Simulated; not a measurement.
Input

```yaml
crystal:
  lattice:
    - [2.8118536812, 0.0, 0.0]
    - [-1.4059268406, 2.4351367196, 0.0]
    - [0.0, 0.0, 9.9829310417]
  atoms:
    - { symbol: W, position: [1.0, 0.0, 0.0] }
    - { symbol: W, position: [1.0, 0.0, 0.5] }
    - { symbol: W, position: [0.3333333333, 0.6666666667, 0.25] }
    - { symbol: W, position: [0.6666666667, 0.3333333333, 0.75] }
hamiltonian:
  xc: blyp
  pseudopotentials:
    kind: paw
    paw:
      W: "pseudopotentials/W.paw"
basis:
  ecutwfc: 420
  fft_grid_basis: typed
kpoints:
  mp_grid: { grid: [17, 17, 5], shift: [0, 0, 0] }
magnetization:
  spin_polarized: false
scf:
  occupations: { method: fermi_dirac, width: 0.1 }
output:
  write_density: true
  write_potential: true
  elf: true
  volumetric_format: npy
```

Terminal output

```
Engine: dft, aarch64-unknown-linux-gnu
Pseudopotentials: kind: paw
Pseudopotential: W, paw, valence charge 14, recommended cutoff 420 eV (normal) 
Functional definition: BLYP
  parameter beta = 0.0042
  parameter a = 0.04918
  parameter b = 0.132
  parameter c = 0.2533
  parameter d = 0.349
  exchange = b88_x(beta = beta)
  correlation = lyp_c(a = a, b = b, c = c, d = d)
Crystal: 4 atoms, lattice volume = 68.356 Å³
Basis set: ecut = 420 eV, 1353 PW (Γ), exchange–correlation on 40×40×144 points (8 copies of the dense FFT grid, shifted against one another)
Bands: 34, of which v1, the nominal top of the filled ones, is band 28 counted from 1 (27 counted from 0)
Symmetry: 24 space group operations
Space group: P63/mmc (ITA 194), of the structure as read, at distance tolerance 4.1e-5 Å
k-points: 99 of 1445
Non-local potential: W, projectors of the file, l = 0: 3, l = 1: 2, l = 2: 2, l = 3: 1
PAW form: soft (Blöchl's): semilocal exchange-correlation on the pseudo side does not see the compensation charge
PAW frozen core: W, regenerated for the run's functional, and the local potential with it (the file was generated under x = pbe(κ = 0.804, μ = 0.2195149727645171), c = pbe(β = 0.06672455060314922))
PAW one-centre angular grid: W, 590 points (default); XC on 64 Gauss nodes
Initial density: superposition of atomic densities (neutral atoms: chi_scale 0, normalization atom), corrected by the library's trained network
Initial wavefunctions: pseudopotential atomic-orbital guess
Functional: x = b88, c = lyp
SCF iter   1: F=—  HF=-41634.037958 eV  |F-HF|=—  |Δ(HF+E_count)|=         —  Δρ=1.31e-2  dr2=1.30e-1  ethr=1.77e-3  ⟨swp⟩=4.8  Hψ=12999  notcnv=0
SCF iter   2: F=—  HF=-41634.011751 eV  |F-HF|=—  |Δ(HF+E_count)|=   2.62e-2  Δρ=7.98e-3  dr2=4.76e-2  ethr=2.33e-4  ⟨swp⟩=1.0  Hψ=4159  notcnv=0
SCF iter   3: F=—  HF=-41633.998925 eV  |F-HF|=—  |Δ(HF+E_count)|=   1.28e-2  Δρ=1.14e-3  dr2=7.00e-4  ethr=8.50e-5  ⟨swp⟩=2.0  Hψ=5063  notcnv=0
SCF iter   4: F=—  HF=-41633.999004 eV  |F-HF|=—  |Δ(HF+E_count)|=   7.92e-5  Δρ=2.39e-4  dr2=3.03e-5  ethr=1.25e-6  ⟨swp⟩=2.5  Hψ=6162  notcnv=0
SCF iter   5: F=—  HF=-41633.999019 eV  |F-HF|=—  |Δ(HF+E_count)|=   1.55e-5  Δρ=5.96e-5  dr2=1.86e-6  ethr=5.40e-8  ⟨swp⟩=2.0  Hψ=4570  notcnv=0
SCF iter   6: F=-41633.999020 eV  HF=-41633.999020 eV  |F-HF|=2.91e-8  |Δ(HF+E_count)|=   1.03e-6  Δρ=9.37e-6  dr2=3.74e-8  ethr=1.79e-10  ⟨swp⟩=1.6  Hψ=8764  notcnv=0
SCF 1 converged in 6 iterations: F = -41633.999020 eV  dr2 = 3.74e-8
SCF converged after 6 iterations
Free energy (F): -41633.999020 eV
Harris-Foulkes:  -41633.999020 eV  (|F-HF|=2.91e-8)
Internal energy: -41633.859403 eV  (E = F + TS)
E sigma→0 (E₀):  -41633.929212 eV
Entropy (-TS):   -0.139617 eV (-34.904 meV/atom)
Fermi energy:    20.928446 eV
--- Per-component energies (eV) ---
  E_band       = -392.964326
  E_kinetic    = 1793.831687
  E_local      = -2635.013281  (includes V_loc(G=0)·N_el)
  E_nonlocal   = 3.710971
  E_hartree    = 936.545206
  E_xc         = -1048.632160
  E_vxc        = -930.668651  (∫ρ·V_xc dr)
  E_paw        = -34362.289915  (= ΣΔE_a)
  E_vpaw       = -497.920259  (= ΣTr[D̂ρ^β])
  E_aug_tail   = -0.000221  (compensation charges beyond the density's cutoff)
  E_ewald      = -6322.771717
  E_core_change = 0.760027  (= ΣΔE_core)
  E_smearing   = -0.139617  (= −TS)
  E_closure    = 0.000000  (closes the sum)
  Σ components = -41633.999020   (vs F -41633.999020, Δ=0.00e0)
--- Band table (eV; the first three rows and the last of 99) ---
  k-point 0: bands = ["-52.8488", "-52.8303", "-52.7997", "-52.7811", "-17.5499", "-17.1730", "-17.1446", "-16.7469", "-16.5731", "-16.5731", "-16.5428", "-16.5428", "-16.5159", "-16.5159", "-16.4853", "-16.4853", "12.2273", "14.0973", "14.1012", "15.2908", "18.9027", "18.9327", "19.3182", "20.3666", "20.3666", "20.4972", "20.4972", "20.7346", "20.7346", "20.8726", "20.8964", "20.8964", "22.9652", "22.9652"]
  k-point 1: bands = ["-52.8475", "-52.8329", "-52.7971", "-52.7824", "-17.5312", "-17.2825", "-17.0331", "-16.7676", "-16.5712", "-16.5712", "-16.5480", "-16.5480", "-16.5107", "-16.5107", "-16.4872", "-16.4872", "12.3193", "13.5355", "14.6043", "15.2660", "18.9196", "19.1053", "19.2773", "20.3871", "20.3871", "20.5046", "20.5046", "20.6450", "20.7228", "20.7228", "20.8658", "20.8658", "23.0235", "23.0235"]
  k-point 2: bands = ["-52.8438", "-52.8384", "-52.7915", "-52.7861", "-17.4768", "-17.3913", "-16.9191", "-16.8272", "-16.5656", "-16.5656", "-16.5573", "-16.5573", "-16.5013", "-16.5013", "-16.4928", "-16.4928", "12.5875", "13.0078", "14.9679", "15.1739", "19.0294", "19.1682", "19.5237", "20.1052", "20.4399", "20.4399", "20.4937", "20.4937", "20.7298", "20.7298", "20.7936", "20.7936", "23.1776", "23.1776"]
  k-point 98: bands = ["-52.7354", "-52.7354", "-52.7045", "-52.7044", "-17.3678", "-17.3579", "-17.3133", "-17.3079", "-17.2144", "-17.2016", "-17.1692", "-17.1365", "-16.9447", "-16.9272", "-16.9055", "-16.8861", "17.3428", "17.3626", "17.7671", "17.8512", "18.3272", "18.3468", "18.4826", "18.5949", "19.5011", "19.5890", "19.6246", "19.7477", "21.2868", "21.4066", "22.3016", "22.4331", "24.2635", "24.5682"]
```

The run behind this (4 atoms in its input) took 5.2 s of wall time on 2 threads (processor not recorded). The program was a development build.
